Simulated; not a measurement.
Level of theory: DFT PBE, scalar-relativistic, plane waves, PAW. All cells share a 420 eV cutoff and Γ-centred k meshes spaced at most about 0.3 Å⁻¹ (about 0.25 or finer for metals, 2π included). No spin polarisation.

Temperature and zero-point effects are left out.

Compare these two cells of Os2W, each relaxed at this level.

A.

```
CELL_PARAMETERS angstrom
0.00000 2.98248 2.98248
2.98248 0.00000 2.98248
2.98248 2.98248 0.00000
ATOMIC_POSITIONS crystal
Os 0.25000 0.25000 0.25000
Os 0.75000 0.75000 0.75000
W 0.00000 0.00000 0.00000
```

B.

```
CELL_PARAMETERS angstrom
0.00000 3.60023 3.60023
3.60023 0.00000 3.60023
3.60023 3.60023 0.00000
ATOMIC_POSITIONS crystal
Os 0.62500 0.62500 0.62500
Os 0.12500 0.62500 0.62500
Os 0.62500 0.62500 0.12500
Os 0.62500 0.12500 0.62500
W 0.00000 0.00000 0.00000
W 0.25000 0.25000 0.25000
```

Task: Which form is favoured at zero pressure, and by what margin per atom?

Result: B is lower, by 192 meV/atom. A has the fluorite type, space group Fm-3m (No. 225), 17.7 Å³/atom and no gap on its mesh; B has the cubic Laves (C15) type, space group Fd-3m (No. 227), 15.6 Å³/atom and no gap. Counting all near atoms (those within 1.25 times the shortest distance at each site; a plus sign parts nearer from farther groups), A has Os 4+6, W 8 and B has Os 6+6, W 16. The denser one is the lower, and pressure would at first widen the difference. Even the lower one lies +0.45 eV/atom against the reference forms of the elements (uncorrected), so neither is stable at this level. In A, Os has 4 W at 2.58 Å and 6 Os at 2.98 Å; W is surrounded by 8 Os at 2.58 Å. In B, Os has 6 Os at 2.55 Å and 6 W at 2.99 Å; W has 12 Os at 2.99 Å and 4 W at 3.12 Å. Both come from invented guesses. The lowest form computed isn't among them: it has space group P6/mmm (No. 191), 15.2 Å³/atom and lies 275 meV/atom below the best shown.

These runs have no spin–orbit coupling, which can matter for Os and W. Cells relaxed within their symmetry can be saddle points. Some types were kept out of the candidates beforehand, so the set may lack a known form.
